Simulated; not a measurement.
An input:

```yaml
crystal:
  lattice:
    - [2.5261279441, 0.0, 0.0]
    - [-1.263063972, 2.1876909728, 0.0]
    - [0.0, 0.0, 4.1563637448]
  atoms:
    - { symbol: Ni, position: [0.3333333333, 0.6666666667, 0.25], spin: 0.666 }
    - { symbol: Ni, position: [0.6666666667, 0.3333333333, 0.75], spin: 0.666 }
hamiltonian:
  xc: blyp
  pseudopotentials:
    kind: paw
    paw:
      Ni: "pseudopotentials/Ni.paw"
basis:
  ecutwfc: 420
  fft_grid_basis: typed
kpoints:
  mp_grid: { grid: [23, 23, 13], shift: [0, 0, 0] }
magnetization:
  spin_polarized: true
scf:
  occupations: { method: fermi_dirac, width: 0.05 }
```

Output

```
Engine: dft, x86_64-unknown-linux-gnu
Pseudopotentials: kind: paw
Pseudopotential: Ni, paw, valence charge 18, recommended cutoff 420 eV (normal) 
Functional definition: BLYP
  parameter beta = 0.0042
  parameter a = 0.04918
  parameter b = 0.132
  parameter c = 0.2533
  parameter d = 0.349
  exchange = b88_x(beta = beta)
  correlation = lyp_c(a = a, b = b, c = c, d = d)
Crystal: 2 atoms, lattice volume = 22.970 Å³
Basis set: ecut = 420 eV, 451 PW (Γ), exchange–correlation on 36×36×60 points (8 copies of the dense FFT grid, shifted against one another)
Bands: 23, of which v1, the nominal top of the filled ones, is band 18 counted from 1 (17 counted from 0)
Symmetry: 24 space group operations
Space group: P63/mmc (ITA 194), of the structure as read, at distance tolerance 2.8e-5 Å
Magnetic group: BNS 194.263 (UNI 1493), of the structure as read, at distance tolerance 2.8e-5 Å
k-points: 392 of 6877
Non-local potential: Ni, projectors of the file, l = 0: 3, l = 1: 2, l = 2: 3, l = 3: 1
PAW form: soft (Blöchl's): semilocal exchange-correlation on the pseudo side does not see the compensation charge
PAW frozen core: Ni, regenerated for the run's functional, and the local potential with it (the file was generated under x = pbe(κ = 0.804, μ = 0.2195149727645171), c = pbe(β = 0.06672455060314922))
PAW one-centre angular grid: Ni, 590 points (default); XC on 64 Gauss nodes
Initial density: superposition of atomic densities (chi_scale 0.1, normalization cell)
Starting moments: Σ|m| = 1.332 μB on 2 of 2 sites
Initial wavefunctions: pseudopotential atomic-orbital guess
Functional: x = b88, c = lyp
iter 1 solved again at ethr=1.03e-3 eV; its pass at ethr=3.10e-3 eV (dr2=3.71e-1 eV) is discarded
SCF iter   1: F=—  HF=-11694.446369 eV  |F-HF|=—  |Δ(HF+E_count)|=         —  Δρ=7.17e-2 (↑2.37e-2 ↓7.17e-2)  dr2=3.70e-1  dr2_m=4.65e-1  M=1.692 μB ∫|m|=1.790 μB  β_m=0.30  ethr=1.03e-3  ⟨swp⟩=1.0  Hψ=91554  notcnv=0
Mixer restart at iter 1: flushing history
SCF iter   2: F=—  HF=-11694.733546 eV  |F-HF|=—  |Δ(HF+E_count)|=   2.87e-1  Δρ=3.53e-2 (↑3.53e-2 ↓1.35e-2)  dr2=5.67e-2  dr2_m=1.17e-1  M=1.544 μB ∫|m|=1.664 μB  β_m=0.35  ethr=1.03e-3  ⟨swp⟩=2.1  Hψ=28174  notcnv=0
SCF iter   3: F=—  HF=-11695.501126 eV  |F-HF|=—  |Δ(HF+E_count)|=   7.68e-1  Δρ=2.04e-2 (↑2.04e-2 ↓4.24e-3)  dr2=3.83e-2  dr2_m=2.83e-2  M=1.480 μB ∫|m|=1.618 μB  β_m=0.60  ethr=1.58e-4  ⟨swp⟩=2.5  Hψ=35144  notcnv=0
SCF iter   4: F=—  HF=-11696.383962 eV  |F-HF|=—  |Δ(HF+E_count)|=   8.83e-1  Δρ=2.20e-2 (↑9.95e-3 ↓2.20e-2)  dr2=1.37e-1  dr2_m=9.44e-3  M=1.334 μB ∫|m|=1.493 μB  β_m=0.80  ethr=1.06e-4  ⟨swp⟩=2.4  Hψ=31221  notcnv=0  defer=14
SCF iter   5: F=—  HF=-11696.518568 eV  |F-HF|=—  |Δ(HF+E_count)|=   1.35e-1  Δρ=3.60e-3 (↑2.92e-3 ↓3.60e-3)  dr2=2.05e-4  dr2_m=2.20e-3  M=1.260 μB ∫|m|=1.423 μB  β_m=0.84  ethr=1.06e-4  ⟨swp⟩=2.6  Hψ=35320  notcnv=0  defer=115
SCF iter   6: F=—  HF=-11696.516862 eV  |F-HF|=—  |Δ(HF+E_count)|=   1.71e-3  Δρ=5.75e-3 (↑1.60e-3 ↓5.75e-3)  dr2=7.01e-3  dr2_m=1.12e-3  M=1.257 μB ∫|m|=1.420 μB  β_m=0.84  ethr=5.71e-7  ⟨swp⟩=2.0  Hψ=38791  notcnv=0  defer=143
SCF iter   7: F=—  HF=-11696.520310 eV  |F-HF|=—  |Δ(HF+E_count)|=   3.45e-3  Δρ=1.56e-4 (↑1.56e-4 ↓8.52e-5)  dr2=6.94e-7  dr2_m=3.03e-6  M=1.244 μB ∫|m|=1.406 μB  β_m=0.92  ethr=5.71e-7  ⟨swp⟩=2.4  Hψ=36790  notcnv=0  defer=117
SCF iter   8: F=—  HF=-11696.520309 eV  |F-HF|=—  |Δ(HF+E_count)|=   6.66e-7  Δρ=3.63e-5 (↑6.21e-6 ↓3.63e-5)  dr2=1.70e-7  dr2_m=6.65e-8  M=1.244 μB ∫|m|=1.407 μB  β_m=0.96  ethr=1.93e-9  ⟨swp⟩=2.0  Hψ=31982  notcnv=0  defer=117
SCF iter   9: F=—  HF=-11696.520309 eV  |F-HF|=—  |Δ(HF+E_count)|=   5.08e-8  Δρ=1.86e-6 (↑6.06e-7 ↓1.86e-6)  dr2=2.11e-10  dr2_m=1.84e-10  M=1.244 μB ∫|m|=1.407 μB  β_m=0.98  ethr=4.72e-10  ⟨swp⟩=2.2  Hψ=26559  notcnv=0  defer=117
SCF iter  10: F=-11696.520309 eV  HF=-11696.520309 eV  |F-HF|=1.40e-8  |Δ(HF+E_count)|=   3.01e-9  Δρ=8.31e-6 (↑3.09e-6 ↓8.31e-6)  dr2=1.75e-8  dr2_m=1.68e-9  M=1.244 μB ∫|m|=1.407 μB  ethr=1.00e-12  ⟨swp⟩=1.3  Hψ=54855  notcnv=0
SCF 1 converged in 10 iterations: F = -11696.520309 eV  dr2 = 1.75e-8
SCF converged after 10 iterations
Magnetization: 1.2442 μB (18.6221 up, 17.3779 down)
Absolute magnetization: 1.4083 μB (∫|ρ↑−ρ↓|, with the PAW one-centre terms)
Spin contamination: 0.0127 ħ² per cell (⟨S²⟩ above its minimum at these occupations)
Per-site moments (μB) at R_I (Å): [(0.6570170394580661, 1.0420277769411652), (0.6570170394580663, 1.0420277769411652)]
Free energy (F): -11696.520309 eV
Harris-Foulkes:  -11696.520309 eV  (|F-HF|=1.40e-8)
Internal energy: -11696.482013 eV  (E = F + TS)
E sigma→0 (E₀):  -11696.501161 eV
Entropy (-TS):   -0.038296 eV (-19.148 meV/atom)
Fermi energy:    17.414656 eV
--- Per-component energies (eV) ---
  E_band       = -588.750474
  E_kinetic    = 565.076549
  E_local      = -7056.332314  (includes V_loc(G=0)·N_el)
  E_nonlocal   = 1264.668677
  E_hartree    = 2951.783821
  E_xc         = -165.623910
  E_vxc        = -213.107560  (∫ρ·V_xc dr)
  E_paw        = -3283.754470  (= ΣΔE_a)
  E_vpaw       = -1052.638773  (= ΣTr[D̂ρ^β])
  E_aug_tail   = 0.000775  (compensation charges beyond the density's cutoff)
  E_ewald      = -5972.308816
  E_core_change = 0.007674  (= ΣΔE_core)
  E_smearing   = -0.038296  (= −TS)
  E_closure    = 0.000000  (closes the sum)
  Σ components = -11696.520309   (vs F -11696.520309, Δ=0.00e0)
```

Launched by

```sh
dft run input.yaml --threads 2 --pin off --max-ram 5120MiB --backend cpu --events-out ev --progress --plain --runs-dir out
```

On 2 threads of Intel(R) Xeon(R) Platinum 8488C (Sapphire Rapids) (shared host) this took about 14 s of wall time and 25 s of CPU time.
